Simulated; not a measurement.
**CrSnTe₃, settings compared**

The input file (plane waves):

```yaml
crystal:
  lattice:
    - [6.906401, 0.0, 0.0]
    - [-3.453201, 5.981122, 0.0]
    - [-3.453201, 1.993707, 6.912112]
  atoms:
    - { symbol: Te, position: [0.9112, 0.7188, 0.7446] }
    - { symbol: Te, position: [0.2812, 0.4478, 0.7446] }
    - { symbol: Te, position: [0.5522, 0.0888, 0.7446] }
    - { symbol: Te, position: [0.0888, 0.2812, 0.2554] }
    - { symbol: Te, position: [0.7188, 0.5522, 0.2554] }
    - { symbol: Te, position: [0.4478, 0.9112, 0.2554] }
    - { symbol: Cr, position: [0.3302, 0.6698, 0.9906] }
    - { symbol: Cr, position: [0.6698, 0.3302, 0.0094] }
    - { symbol: Sn, position: [0.059, 0.941, 0.177] }
    - { symbol: Sn, position: [0.941, 0.059, 0.823] }
  symmetry: { tolerance: 0.0003 }
kpoints:
  mp_grid: { grid: [3, 3, 3], shift: [0, 0, 0] }
magnetization:
  spin_polarized: false
scf:
  occupations: { method: fermi_dirac, width: 0.0966 }
hamiltonian:
  pseudopotentials: { kind: paw }
  xc: pbe
basis:
  ecutwfc: 420
output:
  forces: true
  stress: true
  eigenvalues: true
```

The command:

```bash
dft run input.yaml --threads 1 --pin off --max-ram 2560MiB --backend cpu --events-out ev --progress --plain --runs-dir out
```

Origin of the cell: a known structure type with other elements, at an estimated volume, so it need not be a known compound.

Output of this run (shortened):

```
Warning: crystal.lattice misses the space group found at crystal.symmetry.tolerance 3.0e-4 in a digit that the deck types, which is why this is a warning: making the lattice exact moves one o […]
Pseudopotentials: kind: paw
Pseudopotential: Te, paw, valence charge 16, recommended cutoff 420 eV (normal), Te.paw
Pseudopotential: Cr, paw, valence charge 14, recommended cutoff 420 eV (normal), Cr.paw
Pseudopotential: Sn, paw, valence charge 14, recommended cutoff 420 eV (normal), Sn.paw
Functional definition: PBE
  exchange = pbe_x(kappa = kappa, mu = beta*pi^2/3)
  correlation = pbe_c(beta = beta)
Crystal: 10 atoms, lattice volume = 285.526 Å³
Basis set: ecut = 420 eV, 5615 PW (Γ), exchange–correlation on 96×96×108 points (8 copies of the dense FFT grid, shifted against one another)
Bands: 92, of which v1, the nominal top of the filled ones, is band 76 counted from 1 (75 counted from 0)
Symmetry: 6 space group operations
[… 8 lines left out …]
Initial density: superposition of atomic densities (neutral atoms: chi_scale 0, normalization atom), corrected by the library's trained network
Functional: x = pbe(κ = 0.804, μ = 0.219515), c = pbe(β = 0.066725)
SCF iter   1: F=—  HF=-60680.137509 eV  Δρ=4.78e-3  dr2=9.69e-2  defer=8
SCF iter   2: F=—  HF=-60680.150484 eV  Δρ=6.91e-3  dr2=5.78e-2  defer=8
SCF iter   3: F=—  HF=-60680.138142 eV  Δρ=3.01e-3  dr2=1.32e-2  defer=8
SCF iter   4: F=—  HF=-60680.135676 eV  Δρ=5.52e-4  dr2=1.10e-3  defer=8
SCF iter   5: F=—  HF=-60680.135528 eV  Δρ=1.53e-4  dr2=4.37e-5  defer=8
SCF iter   6: F=—  HF=-60680.135525 eV  Δρ=3.43e-5  dr2=2.17e-6  defer=8
SCF iter   7: F=—  HF=-60680.135527 eV  Δρ=1.25e-5  dr2=5.67e-7  defer=8
SCF iter   8: F=-60680.135527 eV  HF=-60680.135527 eV  Δρ=4.09e-6  dr2=4.68e-8
SCF 1 converged in 8 iterations: F = -60680.135527 eV  dr2 = 4.68e-8
SCF converged after 8 iterations
Free energy (F): -60680.135527 eV
Harris-Foulkes:  -60680.135527 eV  (|F-HF|=8.19e-9)
Internal energy: -60679.639415 eV  (E = F + TS)
E sigma→0 (E₀):  -60679.887471 eV
Entropy (-TS):   -0.496112 eV (-49.611 meV/atom)
Fermi energy:    9.628467 eV
--- Per-component energies (eV) ---
  E_band       = -2240.997662
  E_kinetic    = 2148.758676
  E_local      = -14060.395360  (includes V_loc(G=0)·N_el)
  E_nonlocal   = -1760.416639
  E_hartree    = 8041.846240
  E_xc         = -1788.495052
  E_vxc        = -1171.357323  (∫ρ·V_xc dr)
  E_paw        = -38644.909962  (= ΣΔE_a)
  E_vpaw       = -3481.290574  (= ΣTr[D̂ρ^β])
  E_aug_tail   = -0.000313  (compensation charges beyond the density's cutoff)
  E_ewald      = -14616.027005
  E_smearing   = -0.496112  (= −TS)
  Σ components = -60680.135527   (vs F -60680.135527, Δ=0.00e0)
--- Forces (eV/Å), atoms counted from 1 ---
  atom   1  Te     1.258578    -2.055589     0.072420
  atom   2  Te     1.150903     2.117755     0.072420
  atom   3  Te    -2.409481    -0.062166     0.072420
[… 2 lines left out …]
  atom   6  Te     2.409481     0.062166    -0.072420
  atom   7  Cr    -0.000000    -0.000000     0.138091
  atom   8  Cr     0.000000     0.000000    -0.138091
  atom   9  Sn    -0.000000    -0.000000     2.745527
  atom  10  Sn     0.000000     0.000000    -2.745527
  max |Σ_I F_I| component: 4.45e-16 eV/Å
--- Stress (GPa, compression-positive) ---
        6.987626       0.000000       0.000000
       -0.000000       6.987626       0.000000
        0.000000       0.000000       4.196920
  P = ⅓ Tr σ = 6.0574 GPa (60.574 kbar)
```

The same input was run again with these changes:

1. `basis.xc_grid` default → 2; `scf.occupations.method` fermi_dirac → tetrahedron; `scf.occupations.width` 0.0966 → default
2. `kpoints.mp_grid.shift` [0, 0, 0] → [0.5, 0.5, 0.5]
3. `kpoints.mp_grid.shift` [0, 0, 0] → [0.5, 0.5, 0.5]; `scf.mixing.algorithm` default → broyden; `scf.mixing.beta` default → 0.5
4. `crystal.lattice` scaled; `scf.max_iter` default → 60

```tsv
run	end	SCF iterations	P (GPa)	max force component (eV/Å)	moment (μB)	ΔE(σ→0) (meV/atom)
base	converged	8	6.06	2.746	–	0
1	converged	9	5.79	2.767	–	2.79
2	converged	9	6.05	2.760	–	-1.86
3	converged	9	6.04	2.760	–	-1.86
4	converged	24	-0.75	0.328	–	–
```

Energies are compared only where functional, datasets, charge and starting cell are the same.

Not properties of the system: run 4 (a lattice typed in bohr).

Caveats of the base run: no spin polarisation, so a magnetic state may lie lower; no spin-orbit coupling, though heavy elements are present; the k mesh is coarse if the cell is a metal.

Run 1: forces and stress under tetrahedra may miss the slope of the energy.
Run 2: the k mesh keeps only part of the crystal's symmetry.
Run 3: the k mesh keeps only part of the crystal's symmetry.

The base run took 7 s of wall time on 1 CPU thread(s) of a shared host, from the program's own first density.
